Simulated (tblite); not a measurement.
**AlGaP2 at GFN2-xTB (tblite): moving one setting at a time**

Aim: start from a run with usual settings and see what each changed setting does to the results.

Computed with tblite 0.8.0 (GFN2-xTB (tblite), atoms fixed, no spin polarisation, unless a step's input says otherwise).

## Step 1: The structure to begin with

The structure is tetragonal, space group P-4m2 (No. 115). Conventional cell: a = 3.868 Å, b = 3.868 Å, c = 5.459 Å, α = 90.00°, β = 90.00°, γ = 90.00°. Al (site symmetry -4m2) is surrounded by 4 P at 2.37 Å. P (site symmetry 2mm) has 2 Al at 2.37 Å and 2 Ga at 2.37 Å as nearest neighbours. Around Ga (site symmetry -4m2) lie 4 P at 2.37 Å.

Structure file:

```cif
data_structure
_symmetry_space_group_name_H-M 'P 1'
_symmetry_Int_Tables_number 1
_cell_length_a 3.8679
_cell_length_b 3.8679
_cell_length_c 5.4587
_cell_angle_alpha 90.000
_cell_angle_beta 90.000
_cell_angle_gamma 90.000
_cell_volume 81.67
loop_
_atom_site_label
_atom_site_type_symbol
_atom_site_fract_x
_atom_site_fract_y
_atom_site_fract_z
_atom_site_occupancy
Al1 Al 0.00000 0.00000 0.00000 1
P1 P 0.00000 0.50000 0.24981 1
Ga1 Ga 0.50000 0.50000 0.50000 1
P2 P 0.50000 0.00000 0.75019 1
```

The structure type (ordered alloy on zincblende lattice) is imposed and need not be the compound's stable one.

## Step 2: The reference run

Input file run.py:

```python
import json
from ase import Atoms
from ase.build import make_supercell
from ase.units import Bohr, GPa, Hartree
from tblite.interface import Calculator

atoms = Atoms(['Al', 'P', 'Ga', 'P'],
              cell=[[3.86789189, 0.0, 0.0], [0.0, 3.86789189, 0.0], [0.0, 0.0, 5.45868127]],
              scaled_positions=[[0.0, 0.0, 0.0], [0.0, 0.5, 0.249813806], [0.5, 0.5, 0.5], [0.5, 0.0, 0.750186194]],
              pbc=True)
cluster = make_supercell(atoms, [[3, 0, 0], [0, 3, 0], [0, 0, 2]])
calc = Calculator('GFN2-xTB', cluster.numbers, cluster.positions / Bohr, lattice=cluster.cell[:] / Bohr, periodic=cluster.pbc)
calc.set('temperature', 0.02 / Hartree)
calc.set('max-iter', 150)
res = calc.singlepoint()
levels = res.get('orbital-energies') * Hartree
nv = round(res.get('orbital-occupations').sum() / 2)
cells = len(cluster) // len(atoms)
out = {'energy_per_cell': res.get('energy') * Hartree / cells, 'homo': levels[nv - 1], 'lumo': levels[nv],
       'stress': (-res.get('virial') * Hartree / cluster.get_volume() / GPa).tolist(), 'charges': res.get('charges')[:len(atoms)].tolist(), 'electrons': 2 * nv / cells}
json.dump(out, open('results.json', 'w'))
for key, value in out.items():
    print(key, value)
```

On the command line:

```console
python run.py
```

Log:

```text
------------------------------------------------------------
  cycle        total energy    energy error   density error
------------------------------------------------------------
      1     -129.3913500149  -1.3021226E+02   3.4162362E-01
      2     -132.3724629761  -2.9811130E+00   2.3502334E-01
      3     -132.6186650211  -2.4620204E-01   1.4616215E-01
      4     -132.8045691076  -1.8590409E-01   9.6771880E-02
      5     -133.6374997379  -8.3293063E-01   4.1934780E-02
      6     -133.6219326704   1.5567067E-02   2.6036348E-02
      7     -133.6382522276  -1.6319557E-02   1.4069054E-02
      8     -133.6396897258  -1.4374982E-03   5.5187651E-03
      9     -133.6412921513  -1.6024255E-03   3.9795863E-03
     10     -133.6396936117   1.5985397E-03   4.4481105E-03
     11     -133.6416065830  -1.9129714E-03   8.9820010E-04
     12     -133.6415948945   1.1688568E-05   8.1150560E-04
     13     -133.6416446866  -4.9792140E-05   2.9490746E-04
     14     -133.6416532463  -8.5597409E-06   3.1943038E-05
     15     -133.6416529231   3.2326841E-07   6.2473169E-05
     16     -133.6416532441  -3.2101264E-07   2.0725321E-05
     17     -133.6416532832  -3.9067629E-08   2.4043431E-06
------------------------------------------------------------

 total:                                   7.356 sec
energy_per_cell -202.0319231345917
homo -9.87004567809885
lumo -7.571367483735376
stress [[4.8155864338707595, -1.1957181948234697e-06, -3.5139270792189652e-06], [-1.1957181947657192e-06, 4.8155752931163445, -3.6142110400845613e-06], [-3.513927079027518e-06, -3.614211039795229e-06, 4.500714678132123]]
charges [0.3985283811200082, -0.2530819097866244, 0.10754390498987221, -0.2530668516111061]
electrons 16.0
```

Run time: 8.1 s. Hardware: 1 thread of Arm Neoverse V1, shared host; peak memory 0.15 GiB.

Gap 2.30 eV; pressure 4.7 GPa. The 72 atoms of the cluster fold only a few k-points onto the zone centre, so gap and energy may not be converged in the cluster's size.

## Step 3: Change: accuracy = 0.01

Changes to run.py since step 2:

```diff
@@ -14,2 +14,3 @@
 calc.set('max-iter', 150)
+calc.set('accuracy', 0.01)
 res = calc.singlepoint()
```

On the command line:

```console
python run.py
```

Log:

```text
------------------------------------------------------------
  cycle        total energy    energy error   density error
------------------------------------------------------------
      1     -129.3913500149  -1.3021226E+02   3.4162362E-01
      2     -132.3724629761  -2.9811130E+00   2.3502334E-01
      3     -132.6186650211  -2.4620204E-01   1.4616215E-01
      4     -132.8045691076  -1.8590409E-01   9.6771880E-02
      5     -133.6374997379  -8.3293063E-01   4.1934780E-02
      6     -133.6219326704   1.5567067E-02   2.6036348E-02
      7     -133.6382522276  -1.6319557E-02   1.4069054E-02
      8     -133.6396897258  -1.4374982E-03   5.5187651E-03
      9     -133.6412921513  -1.6024255E-03   3.9795863E-03
     10     -133.6396936117   1.5985397E-03   4.4481105E-03
     11     -133.6416065830  -1.9129714E-03   8.9820010E-04
     12     -133.6415948945   1.1688568E-05   8.1150560E-04
     13     -133.6416446866  -4.9792140E-05   2.9490746E-04
     14     -133.6416532463  -8.5597409E-06   3.1943038E-05
     15     -133.6416529231   3.2326841E-07   6.2473169E-05
     16     -133.6416532441  -3.2101264E-07   2.0725321E-05
     17     -133.6416532832  -3.9067629E-08   2.4043431E-06
     18     -133.6416532805   2.6322482E-09   5.4331771E-06
     19     -133.6416532834  -2.8570923E-09   8.1099101E-07
     20     -133.6416532829   4.5935167E-10   2.2488918E-06
     21     -133.6416532832  -2.7904434E-10   1.4705682E-06
     22     -133.6416532834  -2.0887114E-10   1.5980119E-07
------------------------------------------------------------

 total:                                   8.000 sec
energy_per_cell -202.03192313497468
homo -9.870054047658064
lumo -7.571374309015646
stress [[4.8155816850744255, -1.1957785289109084e-06, -3.514854348041167e-06], [-1.1957785289245435e-06, 4.815570574100719, -3.6135377066403272e-06], [-3.5148543477749455e-06, -3.6135377062887734e-06, 4.500706175704573]]
charges [0.3985362021478742, -0.2530842835684357, 0.10753896297046062, -0.2530692900780629]
electrons 16.0
```

Wall time 8.8 s (1 thread of Arm Neoverse V1, shared host); peak memory 0.15 GiB.

Against the reference run the gap moves by 0.00 eV and the energy by 0.0 meV/atom.

## Step 4: Change: method = IPEA1-xTB

Changes to run.py since step 3:

```diff
@@ -11,6 +11,5 @@
 cluster = make_supercell(atoms, [[3, 0, 0], [0, 3, 0], [0, 0, 2]])
-calc = Calculator('GFN2-xTB', cluster.numbers, cluster.positions / Bohr, lattice=cluster.cell[:] / Bohr, periodic=cluster.pbc)
+calc = Calculator('IPEA1-xTB', cluster.numbers, cluster.positions / Bohr, lattice=cluster.cell[:] / Bohr, periodic=cluster.pbc)
 calc.set('temperature', 0.02 / Hartree)
 calc.set('max-iter', 150)
-calc.set('accuracy', 0.01)
 res = calc.singlepoint()
```

On the command line:

```console
python run.py
```

Log:

```text
[... start of the log left out ...]
------------------------------------------------------------
  cycle        total energy    energy error   density error
------------------------------------------------------------
      1     0.4919465783201   0.0000000E+00             NaN
------------------------------------------------------------

tblite.exceptions.TBLiteRuntimeError: (sygvd) failed to solve eigenvalue problem. info=167
```

It took 2 s on 1 thread of Arm Neoverse V1, shared host; peak memory 0.14 GiB.

The program failed.

## Step 5: Change: temperature = 0.1

Changes to run.py since step 4:

```diff
@@ -11,4 +11,4 @@
 cluster = make_supercell(atoms, [[3, 0, 0], [0, 3, 0], [0, 0, 2]])
-calc = Calculator('IPEA1-xTB', cluster.numbers, cluster.positions / Bohr, lattice=cluster.cell[:] / Bohr, periodic=cluster.pbc)
-calc.set('temperature', 0.02 / Hartree)
+calc = Calculator('GFN2-xTB', cluster.numbers, cluster.positions / Bohr, lattice=cluster.cell[:] / Bohr, periodic=cluster.pbc)
+calc.set('temperature', 0.1 / Hartree)
 calc.set('max-iter', 150)
```

On the command line:

```console
python run.py
```

Log:

```text
------------------------------------------------------------
  cycle        total energy    energy error   density error
------------------------------------------------------------
      1     -129.3913501837  -1.3021226E+02   3.4162361E-01
      2     -132.3724593562  -2.9811092E+00   2.3502361E-01
      3     -132.6186637883  -2.4620443E-01   1.4616221E-01
      4     -132.8045658834  -1.8590210E-01   9.6771919E-02
      5     -133.6375000369  -8.3293415E-01   4.1934898E-02
      6     -133.6219327612   1.5567276E-02   2.6036404E-02
      7     -133.6382525446  -1.6319783E-02   1.4069070E-02
      8     -133.6396900479  -1.4375033E-03   5.5188224E-03
      9     -133.6412926196  -1.6025717E-03   3.9794696E-03
     10     -133.6396938354   1.5987842E-03   4.4482392E-03
     11     -133.6416069570  -1.9131216E-03   8.9817566E-04
     12     -133.6415952588   1.1698196E-05   8.1151697E-04
     13     -133.6416450529  -4.9794122E-05   2.9490791E-04
     14     -133.6416536127  -8.5598486E-06   3.1953159E-05
     15     -133.6416532895   3.2323578E-07   6.2474735E-05
     16     -133.6416536105  -3.2103105E-07   2.0726564E-05
     17     -133.6416536496  -3.9073086E-08   2.4044181E-06
------------------------------------------------------------

 total:                                   7.346 sec
energy_per_cell -202.03192368856816
homo -9.870045583344263
lumo -7.571367061431105
stress [[4.815606642417985, -1.1957176825280844e-06, -3.513926067605673e-06], [-1.1957176825298234e-06, 4.815595501728802, -3.614210760146172e-06], [-3.5139260672952534e-06, -3.6142107600558785e-06, 4.500708102324359]]
charges [0.3985281511716593, -0.25308186201772764, 0.1075440394284698, -0.2530668038058689]
electrons 16.0
```

It took 8.1 s on 1 thread of Arm Neoverse V1, shared host; peak memory 0.15 GiB.

Against the reference run the gap moves by 0.00 eV and the energy by 0.0 meV/atom.

## Step 6: Change: max-iter = 2

Changes to run.py since step 5:

```diff
@@ -12,4 +12,4 @@
 calc = Calculator('GFN2-xTB', cluster.numbers, cluster.positions / Bohr, lattice=cluster.cell[:] / Bohr, periodic=cluster.pbc)
-calc.set('temperature', 0.1 / Hartree)
-calc.set('max-iter', 150)
+calc.set('temperature', 0.02 / Hartree)
+calc.set('max-iter', 2)
 res = calc.singlepoint()
```

On the command line:

```console
python run.py
```

Log:

```text
[... start of the log left out ...]
------------------------------------------------------------
  cycle        total energy    energy error   density error
------------------------------------------------------------
      1     -129.3913500149  -1.3021226E+02   3.4162362E-01
      2     -132.3724629761  -2.9811130E+00   2.3502334E-01
------------------------------------------------------------

 total:                                   5.361 sec
tblite.exceptions.TBLiteRuntimeError: SCF not converged in 2 cycles
```

Wall time 6.1 s (1 thread of Arm Neoverse V1, shared host); peak memory 0.15 GiB.

The run did not converge.

## Step 7: Change: cluster = 1x1x1

Changes to run.py since step 6:

```diff
@@ -10,6 +10,6 @@
               pbc=True)
-cluster = make_supercell(atoms, [[3, 0, 0], [0, 3, 0], [0, 0, 2]])
+cluster = make_supercell(atoms, [[1, 0, 0], [0, 1, 0], [0, 0, 1]])
 calc = Calculator('GFN2-xTB', cluster.numbers, cluster.positions / Bohr, lattice=cluster.cell[:] / Bohr, periodic=cluster.pbc)
 calc.set('temperature', 0.02 / Hartree)
-calc.set('max-iter', 2)
+calc.set('max-iter', 150)
 res = calc.singlepoint()
```

On the command line:

```console
python run.py
```

Log:

```text
------------------------------------------------------------
  cycle        total energy    energy error   density error
------------------------------------------------------------
      1     -6.663254591486  -6.7088606E+00   6.2027100E-01
      2     -7.070420480321  -4.0716589E-01   6.8106752E-01
      3     -7.096826763742  -2.6406283E-02   6.3831662E-01
      4     -6.751008617491   3.4581815E-01   6.5804317E-01
      5     -6.897393008686  -1.4638439E-01   6.1347282E-01
      6     -6.965903975942  -6.8510967E-02   2.6767347E-01
      7     -7.106269308665  -1.4036533E-01   1.5509374E-01
      8     -7.113717241850  -7.4479332E-03   2.8214826E-01
      9     -7.110646187916   3.0710539E-03   2.9202158E-01
     10     -7.126455771795  -1.5809584E-02   1.3952414E-02
     11     -7.126480019570  -2.4247775E-05   1.0792227E-02
     12     -7.126516683445  -3.6663875E-05   6.0886467E-03
     13     -7.126517262647  -5.7920229E-07   4.9136132E-03
     14     -7.126518297495  -1.0348478E-06   5.7101610E-04
     15     -7.126518316259  -1.8764005E-08   1.7103268E-04
     16     -7.126518315449   8.0992368E-10   7.8266834E-05
     17     -7.126518317959  -2.5099824E-09   2.3389399E-05
     18     -7.126518318023  -6.3746342E-11   9.6785057E-06
------------------------------------------------------------

 total:                                   0.394 sec
energy_per_cell -193.92244096144535
homo -9.41285029656793
lumo -7.174857085697631
stress [[14.364700319660416, 0.00211116933847937, 0.0029777649417489977], [0.002111169338479358, 14.364804129065245, -0.002991108512321017], [0.0029777649417503846, -0.0029911085123219758, 2.183352660108311]]
charges [0.4420510570557752, -0.3801215777025979, 0.3181481515147091, -0.3800776308678969]
electrons 16.0
```

Run time: 1.1 s. Hardware: 1 thread of Arm Neoverse V1, shared host; peak memory 0.091 GiB.

Against the reference run the gap moves by -0.06 eV and the energy by +2027.4 meV/atom. One cell at the zone centre alone can't describe the crystal.

## Step 8: Results

| change | ends | gap (eV) | energy (meV/atom) | pressure (GPa) | time |
| --- | --- | --- | --- | --- | --- |
| none | converged | 2.30 | 0 | 4.7 | 8.1 s |
| accuracy = 0.01 | converged | 0.00 | 0.0 | 0.0 | 8.8 s |
| method = IPEA1-xTB | crashed | – | – | – | 2 s |
| temperature = 0.1 | converged | 0.00 | 0.0 | 0.0 | 8.1 s |
| max-iter = 2 | not converged | – | – | – | 6.1 s |
| cluster = 1x1x1 | converged | -0.06 | +2027.4 | +5.6 | 1.1 s |

The first row holds values, the others changes from it. Keys are the program's: temperature in eV (tblite) or K (CP2K), cutoffs in Ry, CUTOFP in Å. Among the numerical settings, cluster = 1x1x1 moves the energy most (+2027.4 meV/atom). 2 of the 5 changes gave no result. The changed runs test settings; they are no properties of the crystal.
